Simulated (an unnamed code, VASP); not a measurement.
## Two plane-wave programs on ZrB

File INCAR:

```
ALGO = Normal ; EDIFF = 1E-7
ENCUT = 520 ; GGA = PE
ISIF = 2 ; ISMEAR = -1
LASPH = T ; LCHARG = T
LELF = T ; LREAL = F
LVHAR = T ; LWAVE = F
NBANDS = 14 ; NELM = 100
PREC = Accurate ; SIGMA = 0.05
```

The input KPOINTS:

```
k-points
0
Gamma
  8 8 9
```

POSCAR

```
ZrB
1.0
    3.3062878900      0.0000000000      0.0000000000
    0.0000000000      3.3548418900      0.0000000000
    0.0000000000      0.0000000000      2.9433425900
Zr B
1 1
Direct
    0.0000000000      0.5000000000      0.1430201400
    0.5000000000      0.0000000000      0.7684669200
```

Contents of input.yaml:

```yaml
crystal:
  lattice:
    - [3.30628789, 0.0, 0.0]
    - [0.0, 3.35484189, 0.0]
    - [0.0, 0.0, 2.94334259]
  atoms:
    - { symbol: Zr, position: [0.0, 0.5, 0.14302014] }
    - { symbol: B, position: [0.5, 0.0, 0.76846692] }
hamiltonian:
  xc: pbe
  pseudopotentials: { kind: paw }
kpoints:
  mp_grid: { grid: [8, 8, 9] }
scf:
  occupations: { method: fermi_dirac, width: 0.05 }
output:
  forces: true
  stress: true
  eigenvalues: true
```

The cell was built by a generator and needn't be a form met in nature.

Alike in both runs: task single point; functional PBE; k mesh 8 × 8 × 9; occupations fermi-dirac, width 0.05 eV; no spin polarisation.

|  | VASP | unnamed code |
| --- | --- | --- |
| version | VASP 6.6.1 | unnamed code |
| potentials or method | VASP PAW PBE potentials, release 64 (Zr_sv, B) | unnamed-code PAW |
| plane-wave cutoff (eV) | 520 | 420 |
| valence electrons in the cell | 15 | 15 |

VASP gave:

| Property | Result |
| --- | --- |
| gap on the k mesh at the Fermi level (eV) | none |
| pressure (GPa) | -16.1 |
| largest component of the traceless stress (GPa) | 0.87 |
| rms of the force components (eV/Å) | 0.118 |

Q: What did the unnamed code give for the same quantities?

A: gap on the k mesh at the Fermi level (eV): none; pressure (GPa): -16.1; largest component of the traceless stress (GPa): 0.89; rms of the force components (eV/Å): 0.118.

Atom by atom the forces differ by 0.000 eV/Å (rms over components). A gap of «none» marks a metal or a gap that the smearing closes.

Caveats: so large a pressure means that the cell lies far from this level's equilibrium, or that cutoff or potentials fall short.

Run times:

|  | VASP | unnamed code |
| --- | --- | --- |
| wall time | not given | 2.7 s |
| run on | 1 core | 1 thread |
| processor | AMD EPYC 7R43 (Zen 3) | Intel Xeon at 2.3 GHz |
| launch command | `mpirun -np 1 vasp_std > vasp.out` | `dft run input.yaml --threads 1 --pin off --max-ram 3584MiB --backend cpu --events-out ev --progress --plain --runs-dir out` |

Each time is that of a single run on a host shared with other jobs, which can slow it. A time includes anything else that the run computed. The unnamed code was a development build. These times show the scale of the cost.
